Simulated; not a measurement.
A plane-wave DFT run (scalar-relativistic PAW potentials unless the input names others): input and command.

```yaml
crystal:
  lattice:
    - [5.1193852867, 0.0, 0.0]
    - [0.0, 5.1193852867, 0.0]
    - [0.0, 0.0, 5.1193852867]
  atoms:
    - { symbol: Ti, position: [0.5, 0.25, 0.0] }
    - { symbol: Ti, position: [0.0, 0.5, 0.75] }
    - { symbol: Ti, position: [0.25, 0.0, 0.5] }
    - { symbol: Ti, position: [0.5, 0.75, 0.0] }
    - { symbol: Ti, position: [0.0, 0.5, 0.25] }
    - { symbol: Ti, position: [0.75, 0.0, 0.5] }
    - { symbol: Al, position: [0.5, 0.5, 0.5] }
    - { symbol: Al, position: [0.0, 0.0, 0.0] }
basis:
  ecutwfc: 420
  xc_grid: 4
kpoints:
  mp_grid: { grid: [8, 8, 8] }
hamiltonian:
  xc: pbe
  hubbard: { sites: [{ species: Ti, l: d, u_eff: 6.0 }], double_counting: fll }
scf:
  occupations: { method: gaussian, width: 0.1 }
output:
  forces: true
  eigenvalues: true
  stress: true
```

```bash
dft run input.yaml --threads 1 --pin off --max-ram 2560MiB --backend cpu --events-out ev --progress --plain --runs-dir out
```

Abridged log:
```
Basis set: ecut = 420 eV, 2601 PW (Γ), exchange–correlation on 144×144×144 points (64 copies of the dense FFT grid, shifted against one another)
Bands: 47, of which v1, the nominal top of the filled ones, is band 39 counted from 1 (38 counted from 0)
Symmetry: 48 space group operations
k-points: 35 of 512
SCF iter   1: F=—  HF=-16039.841105 eV  |F-HF|=—  |Δ(HF+E_count)|=         —  Δρ=8.16e-2  dr2=1.06e1  ethr=3.10e-3  ⟨swp⟩=7.3  Hψ=7115  notcnv=0
SCF iter   2: F=—  HF=-16037.911309 eV  |F-HF|=—  |Δ(HF+E_count)|=    1.93e0  Δρ=3.34e-2  dr2=1.33e0  ethr=3.10e-3  ⟨swp⟩=3.3  Hψ=3777  notcnv=0  defer=36
SCF iter   3: F=—  HF=-16038.813181 eV  |F-HF|=—  |Δ(HF+E_count)|=   9.02e-1  Δρ=2.36e-2  dr2=7.19e-1  ethr=1.70e-3  ⟨swp⟩=3.3  Hψ=2701  notcnv=0  defer=30
SCF iter   4: F=—  HF=-16039.207236 eV  |F-HF|=—  |Δ(HF+E_count)|=   3.94e-1  Δρ=1.06e-2  dr2=1.20e-1  ethr=9.22e-4  ⟨swp⟩=3.5  Hψ=3549  notcnv=0  defer=46
SCF iter   5: F=—  HF=-16039.249166 eV  |F-HF|=—  |Δ(HF+E_count)|=   4.19e-2  Δρ=3.55e-3  dr2=7.93e-3  ethr=1.54e-4  ⟨swp⟩=3.3  Hψ=3419  notcnv=0  defer=53
SCF iter   6: F=—  HF=-16039.293637 eV  |F-HF|=—  |Δ(HF+E_count)|=   4.45e-2  Δρ=3.44e-3  dr2=9.90e-3  ethr=1.02e-5  ⟨swp⟩=3.1  Hψ=3264  notcnv=0  defer=54
SCF iter   7: F=—  HF=-16039.317944 eV  |F-HF|=—  |Δ(HF+E_count)|=   2.43e-2  Δρ=1.18e-3  dr2=2.34e-3  ethr=1.02e-5  ⟨swp⟩=3.1  Hψ=3706  notcnv=0  defer=51
SCF iter   8: F=—  HF=-16039.317442 eV  |F-HF|=—  |Δ(HF+E_count)|=   5.02e-4  Δρ=3.13e-4  dr2=1.65e-4  ethr=3.00e-6  ⟨swp⟩=2.0  Hψ=2153  notcnv=0  defer=54
SCF iter   9: F=—  HF=-16039.317427 eV  |F-HF|=—  |Δ(HF+E_count)|=   1.49e-5  Δρ=4.75e-5  dr2=3.12e-6  ethr=2.11e-7  ⟨swp⟩=2.1  Hψ=2237  notcnv=0  defer=54
SCF iter  10: F=—  HF=-16039.317428 eV  |F-HF|=—  |Δ(HF+E_count)|=   6.09e-7  Δρ=1.39e-5  dr2=2.74e-7  ethr=4.00e-9  ⟨swp⟩=2.1  Hψ=2217  notcnv=0  defer=55
SCF iter  11: F=-16039.317428 eV  HF=-16039.317428 eV  |F-HF|=6.01e-9  |Δ(HF+E_count)|=   1.86e-7  Δρ=3.34e-6  dr2=1.59e-8  ethr=1.28e-10  ⟨swp⟩=12.9  Hψ=7437  notcnv=0
SCF 1 converged in 11 iterations: F = -16039.317428 eV  dr2 = 1.59e-8
SCF converged after 11 iterations
Free energy (F): -16039.317428 eV
Harris-Foulkes:  -16039.317428 eV  (|F-HF|=6.01e-9)
Internal energy: -16039.285932 eV  (E = F + TS)
E sigma→0 (E₀):  -16039.301680 eV
Entropy (-TS):   -0.031496 eV (-3.937 meV/atom)
Fermi energy:    12.868739 eV
--- Forces (eV/Å), atoms counted from 1 ---
  atom   1  Ti     0.00000000     0.00000000     0.00000000
  atom   2  Ti     0.00000000     0.00000000     0.00000000
  atom   3  Ti     0.00000000     0.00000000     0.00000000
  atom   4  Ti     0.00000000     0.00000000     0.00000000
  atom   5  Ti     0.00000000     0.00000000     0.00000000
  atom   6  Ti     0.00000000     0.00000000     0.00000000
  atom   7  Al     0.00000000     0.00000000     0.00000000
  atom   8  Al     0.00000000     0.00000000     0.00000000
--- Stress (GPa, compression-positive) ---
       12.559981       0.000000       0.000000
        0.000000      12.559981       0.000000
        0.000000       0.000000      12.559981
  P = ⅓ Tr σ = 12.5600 GPa (125.600 kbar)
Occupation matrices written to <dir>
```

Apart from outputs, empty bands and the relaxation, which only the reference makes, the input differs from a reference run on usual settings in basis.xc_grid: not typed → 4; hamiltonian.hubbard: not typed → {"sites": [{"species": "Ti", "l": "d", "u_eff": 6.0}], "double_counting": "fll"}. The reference, at the same geometry, ended its own course with pressure 0.04 GPa, largest force 0.000 eV/Å, no gap on the mesh. This run converged in 11 SCF iterations with an energy at zero smearing 4.4 eV/atom above the reference's (the Hamiltonian itself differs), pressure 12.56 GPa, largest force 0.000 eV/Å, no gap on the mesh.

The run took 20 s on 1 thread of Arm Neoverse V2, with other jobs on the host, peak memory 0.76 GiB.